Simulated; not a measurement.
CdS (rocksalt), relaxed with r2SCAN, was run under altered settings. All numbers are computed, without spin polarisation but where a row says otherwise.

```
CELL_PARAMETERS angstrom
0.00000 2.72678 2.72678
2.72678 0.00000 2.72678
2.72678 2.72678 0.00000
ATOMIC_POSITIONS crystal
Cd 0.00000 0.00000 0.00000
S 0.50000 0.50000 0.50000
```

The base run's other keys:
```yaml
kpoints:
  mp_grid: { grid: [6, 6, 6] }
hamiltonian:
  xc: r2scan
scf:
  occupations: { method: fixed }
  n_extra_bands: 4
```

It takes 7 iterations with 965 plane waves at 500 eV and 16 k points, and leaves a mean stress of +0.03 GPa. The gap over this mesh is 0.750 eV.

Outcomes, with energy and stress as changes against the base:
```tsv
setting	outcome	ΔF (meV/atom)	Δ mean stress (GPa)	gap on the mesh (eV)	iterations
scf.max_iter: 3	not converged	–	–	–	3
scf.occupations: tetrahedron	converged, warned	0.0	–	0.750	7
scf.mixing.beta: 1.9	refused	–	–	–	–
hamiltonian.pseudopotentials: ultrasoft	refused	–	–	–	–
basis.ecutwfc: 250	converged, warned	+799	+0.33	0.782	7
scf.convergence.dr2_threshold: 0.0001	converged, warned	0.0	0.0	0.750	6
kpoints.mp_grid.shift: [0.5, 0.5, 0.5]	converged, warned	-2.5	-0.03	1.164	6
scf.occupations: methfessel_paxton 1.5	converged	+45	-0.70	–	6
basis.ecutrho_ratio: 12	converged	0.0	0.00	0.750	7
scf.occupations: cold 0.2	converged	0.0	0.00	0.749	10
scf.mixing.beta: 5.0	refused	–	–	–	–
hamiltonian.xc: pbesol (cutoff then 420 eV)	converged	–	-2.43	0.127	6
hamiltonian.xc: pw91	refused	–	–	–	–
```
A dash marks a value that wasn't obtained or can't be compared. Stress is positive in compression. Its mean hides that meshes of lower symmetry stress the axes unequally.

- scf.max_iter: 3. The run did not converge. It stopped after 3 iterations; the base needs 7. Nothing that it printed is a property of the solid. Error: did not converge after 3 iterations: dr2 = 2.33e-4 (threshold 1.00e-7), under the density mixer `msr1`, which `scf.mixing.algorithm: auto` chose by the deck's other keys (type `scf.mixing.algorithm: msr1` to keep it) […]
- scf.occupations: tetrahedron. Energy, stress and gap stay within 1 meV an atom, 0.1 GPa and 0.005 eV of the base. Warned: band table not solved further, tetrahedron derivatives may miss energy slope.
- scf.mixing.beta: 1.9. It is rejected at once. Error: invalid value for `scf.mixing.beta`: must be finite and in (0, 1]; got 1.9
- hamiltonian.pseudopotentials: ultrasoft. The program doesn't start. Error: YAML parse error: line 13 column 29: unknown variant `uspp`, expected one of nc, nc_fr, paw, paw_fr, all_electron
- basis.ecutwfc: 250. 339 plane waves in place of 965. The free energy moves by +799 meV an atom, the mean stress by +0.33 GPa and the gap on the mesh by +0.032 eV (to 0.782). The basis is too small: these are errors of the cutoff. Warned: cutoff below recommended.
- scf.convergence.dr2_threshold: 0.0001. It converges in 6 iterations against the base's 7. Even so loose a threshold leaves the results unchanged here, which can't be counted on. Warned: force scf threshold loose, stress scf threshold loose.
- kpoints.mp_grid.shift: [0.5, 0.5, 0.5]. The free energy moves by -2.5 meV an atom, the mean stress by -0.03 GPa and the gap on the mesh by +0.414 eV (to 1.164). The mesh breaks the crystal's symmetry, so the stress, and any force that symmetry no longer fixes, lose it too. The gap changes mostly because other points are sampled; a mesh that misses a band edge overestimates it. Warned: symmetry narrowed by mesh.
- scf.occupations: methfessel_paxton 1.5. The free energy moves by +45 meV an atom, the mean stress by -0.70 GPa and the gap on the mesh by +0.008 eV (to 0.758). The term −TS is +107 meV an atom, of a sign that arises since this scheme's broadening is partly negative. A width of 1.5 eV moves electrons across a gap of 0.75 eV: this is no longer the ground state.
- scf.mixing.beta: 5.0. The program doesn't start. Error: invalid value for `scf.mixing.beta`: must be finite and in (0, 1]; got 5
- hamiltonian.xc: pbesol. The cutoff follows the functional, from 500 to 420 eV. The mean stress moves by -2.43 GPa and the gap on the mesh by -0.623 eV (to 0.127). It's another functional on the same cell, so totals aren't comparable.
- hamiltonian.xc: pw91. It is rejected at once. Error: YAML parse error: line 12 column 7: hamiltonian.xc: unknown variant `pw91`, expected one of […]

Within 1 meV an atom, 0.1 GPa and 0.005 eV of the base stay: scf.occupations: tetrahedron; scf.convergence.dr2_threshold: 0.0001; basis.ecutrho_ratio: 12; scf.occupations: cold 0.2.

Spin-orbit coupling is left out.
